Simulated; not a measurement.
**Equation of state of hafnium, diamond**

These are results of an electronic-structure code, DFT, PBE, plane waves (420 eV) with PAW, scalar-relativistic, not measurements.

The cell is scaled uniformly from the relaxed one, with fractional coordinates and shape fixed. Energies are extrapolated to zero smearing, pressures are those at the given smearing. Magnetic state: spin not included.

| V (Å³/atom) | E − E₀ (meV/atom) | P (GPa) |
| --- | --- | --- |
| 30.926 | 46.9 | 4.15 |
| 32.332 | 19.7 | 2.58 |
| 33.738 | 4.7 | 1.23 |
| 35.143 | 0.2 | 0.01 |
| 36.549 | 5.5 | -1.10 |
| 37.955 | 20.2 | -2.12 |
| 39.361 | 43.7 | -3.02 |

Fit a third-order Birch-Murnaghan equation.

V₀ = 35.06 Å³/atom, B₀ = 29 GPa, B₀′ = 1.0.

Time and hardware: 7 timed runs behind this (PBE equation of state) took 5.5 to 6.9 s of wall time each (median 5.8 s), on one thread of Intel Xeon Platinum 8259CL (Skylake/Cascade Lake). Shared hosts; development build.
